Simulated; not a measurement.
Method: DFT PBE, scalar-relativistic, plane waves, PAW. All cells share a 420 eV cutoff and Γ-centred k meshes spaced about 0.3 Å⁻¹ or finer (0.25 for metals, 2π included). No spin polarisation in the final relaxations.

All energies are static (0 K, no zero-point motion). All come from trial cells, and lower structures may exist.

Problem. These unrelaxed guesses for Sb2Te3O2 are each relaxed within their symmetry. Order them by the energy at which they end, lowest first.
A.

```
Sb Te O
1.0
     4.10000    0.00000    0.00000
    -2.05000    3.55070    0.00000
     0.00000    0.00000   12.00000
Sb Te O
2 3 2
Direct
  0.33333 0.66667 0.00000
  0.66667 0.33333 0.25000
  0.00000 0.00000 0.42500
  0.00000 0.00000 0.82500
  0.33333 0.66667 0.62500
  0.33333 0.66667 0.20000
  0.66667 0.33333 0.05000
```

B.

```
Sb Te O
1.0
     4.00000    0.00000    0.00000
     0.00000    4.00000    0.00000
     0.00000    0.00000   10.85000
Sb Te O
2 3 2
Direct
  0.50000 0.00000 0.88500
  0.00000 0.50000 0.11500
  0.50000 0.00000 0.30400
  0.00000 0.00000 0.50000
  0.00000 0.50000 0.69600
  0.00000 0.00000 0.00000
  0.50000 0.50000 0.00000
```

C.

```
Sb Te O
1.0
     2.57867   -5.54233    0.00000
     2.57867    5.54233    0.00000
    -1.04934    0.00000    6.39490
Sb Te O
2 3 2
Direct
  0.38829 0.03552 0.71485
  0.03552 0.38829 0.71485
  0.71240 0.16130 0.14681
  0.16130 0.71240 0.14681
  0.40323 0.40323 0.10751
  0.52571 0.83216 0.95273
  0.83216 0.52571 0.95273
```

Solution. C (ends in Cm, 0 meV/atom), B (ends in P-4m2, 62 meV/atom), A (ends in P3m1, 130 meV/atom).

These runs have no spin–orbit coupling, which can matter for Sb and Te. Cells relaxed within their symmetry can be saddle points. Some candidate types were left out of the draw beforehand, so a known form may be missing.

Run times: 6 of the runs behind this (inputs of 7 atoms; 1 unconverged or failed) lasted 90 s to 13 min of wall time each (median 4.8 min), on 1 to 4 threads of Intel Xeon at 2.5 GHz (Skylake/Cascade Lake). Launch command of the longest: `dft run input.yaml --threads 1 --pin off --max-ram 2560MiB --backend cpu --events-out ev --progress --plain --runs-dir out`. The hosts were shared, so the times are rough. The program was a development build.
